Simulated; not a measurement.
Space group P-3m1 (No. 164). a = 3.209 Å, b = 3.209 Å, c = 10.495 Å, α = 90.00°, β = 90.00°, γ = 120.00°
| atom | site | symmetry | x | y | z |
| --- | --- | --- | --- | --- | --- |
| Hf | 2d | 3m. | 0.3333 | 0.6667 | 0.2344 |
| Hf | 1a | -3m. | 0.0000 | 0.0000 | 0.0000 |
| F | 2d | 3m. | 0.6667 | 0.3333 | 0.3622 |

Equation of state of this Hf3F2 structure (not necessarily the ground state), with shape and atoms relaxed at each volume where symmetry leaves them free. It has no gap at any of these volumes. These are results of DFT PBE, scalar-relativistic, plane waves, PAW, not measurements.

Cutoff 420 eV; k points 12×12×4 on the computed 5-atom cell (Γ-centred); Gaussian smearing, width 0.10 eV; no spin polarisation.

| V (Å³/atom) | E − E(largest V) (meV/atom) | P (GPa) |
| --- | --- | --- |
| 16.477 | 27.78 | 6.33 |
| 17.039 | 11.08 | 3.48 |
| 17.601 | 2.69 | 1.58 |
| 18.162 | -0.56 | 0.54 |
| 18.724 | -1.29 | 0.02 |
| 19.286 | -1.06 | -0.19 |
| 19.847 | -0.58 | -0.23 |
| 20.596 | 0.00 | -0.12 |

**Question.** Fit a third-order Birch–Murnaghan equation, E = E0 + (9V0B0/16)·[(x − 1)³B0' + (x − 1)²(6 − 4x)] with x = (V0/V)^(2/3), to E(V).

**Answer.** V0 = 18.66 Å³/atom, B0 = 14 GPa, B0' = 29.6. B0' is unusual or poorly fixed by this range.

Spin-orbit coupling is left out, which matters for the bands of heavy elements. The cell holds layers, chains or molecules and no dispersion correction was added, so their binding is poorly described.

The slope of the tabulated pressures gives B = 12 GPa at V0, so the fit is only rough here.

The cell was found from a proposed guess, not taken from experiment.

Of two of the runs behind this (PBE cell relaxation; inputs of 5 atoms), the shorter needed 34 s of wall time and the longer 11 min, on one thread of Intel Xeon at 2.5 GHz (Skylake/Cascade Lake). Launch command: `dft run input.yaml --threads 1 --pin off --max-ram 2560MiB --backend cpu --events-out ev --progress --plain --runs-dir out`. The hosts were shared, so the times are rough. The program was a development build.
